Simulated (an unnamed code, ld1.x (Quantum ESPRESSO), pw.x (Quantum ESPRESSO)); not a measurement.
# Equation-of-state test of one ultrasoft potential (Pb)

```json
{
  "Element": "lead (Pb)",
  "Generator": "ld1.x (Quantum ESPRESSO) 7.5",
  "Type": "ultrasoft",
  "Functional": "PBE",
  "Relativity": "scalar-relativistic",
  "Frozen core": "[Xe] 4f14",
  "Valence charge": "14",
  "Reference configuration": "5d10 6s2 6p2",
  "Partial waves": "6s (bound): rcut 1.85, rcutus 2.00 bohr; 6s channel at 0.15 Ry: rcut 1.85, rcutus 2.00 bohr; 6p (bound): rcut 2.90, rcutus 3.10 bohr; 6p channel at 0.8 Ry: rcut 2.90, rcutus 3.10 bohr; 5d (bound): rcut 1.45, rcutus 1.65 bohr; 5d channel at 3.8 Ry: rcut 1.45, rcutus 1.65 bohr; 5f channel at 0.05 Ry: rcut 2.05, rcutus 2.20 bohr; 5f channel at 0.65 Ry: rcut 2.05, rcutus 2.20 bohr",
  "Local potential": "all-electron potential smoothed inside 1.55 bohr (lloc = -1)",
  "Core correction": "Bessel-smoothed model core inside 1.55 bohr",
  "Augmentation charge": "PSQ, radius 1.60 bohr"
}
```

Atomic tests: ghost test: ghost states, extra bound levels that the all-electron valence spectrum of the same l lacks: s at -105.3 eV, p at -26.4 eV (d not tested); a true bound ghost makes a file unfit for plane-wave use (spherical-Bessel basis up to 400 Ry, 20 bohr box); largest excitation error: -239 meV (all-electron minus pseudo) for 5d10 6s0 6p0, out of 7 test configurations; lowest eigenvalue of the overlap operator: -27.02 (d channel); it is negative, so in a basis up to 400 Ry S is not positive definite.

Crystal test: sc Pb in pw.x 7.5, no spin, 10³ k-points, Fermi–Dirac smearing 0.01 Ry, cutoffs 40/520 Ry. The lattice is a test structure that the element need not adopt, and mesh and smearing are coarse.

pw.x input:

```
&control
  calculation='scf', prefix='x', pseudo_dir='./', outdir='./tmp', tstress=.true., disk_io='low'
/
&system
  ibrav=0, nat=1, ntyp=1, ecutwfc=40, ecutrho=520, nbnd=15,
  occupations='smearing', smearing='fd', degauss=0.01
/
&electrons
  conv_thr=1e-09, mixing_beta=0.4, electron_maxstep=70
/
ATOMIC_SPECIES
Pb 1.0 Pb.UPF
CELL_PARAMETERS angstrom
  3.25708121 0.00000000 0.00000000
  0.00000000 3.25708121 0.00000000
  0.00000000 0.00000000 3.25708121
ATOMIC_POSITIONS crystal
Pb 0.0000 0.0000 0.0000
K_POINTS automatic
10 10 10 0 0 0
```

```bash
pw.x < Pb.scf.in > Pb.scf.out
```

How does the run end?

Failed (cdiaghg: S matrix not positive definite). The atomic test gives a lowest overlap eigenvalue of -27.02 in the d channel. Note: ghost states, extra bound levels that the all-electron valence spectrum of the same l lacks: s at -105.3 eV, p at -26.4 eV (d not tested). A true bound ghost makes a file unfit for plane-wave use. Its overlap operator is not positive definite. The log shows:

```
Message from routine setup:
     using ibrav=0 with symmetry is DISCOURAGED, use correct ibrav instead
     lattice parameter (alat)  =       6.1550  a.u.
     unit-cell volume          =     233.1752 (a.u.)^3
     number of electrons       =        14.00
     number of Kohn-Sham states=           15
     kinetic-energy cutoff     =      40.0000  Ry
     charge density cutoff     =     520.0000  Ry
     scf convergence threshold =      1.0E-09
     Exchange-correlation= PBE
     number of k points=    56  Fermi-Dirac smearing, width (Ry)=  0.0100
     iteration #  1     ecut=    40.00 Ry     beta= 0.40
     Error in routine cdiaghg (48):
     S matrix not positive definite
```
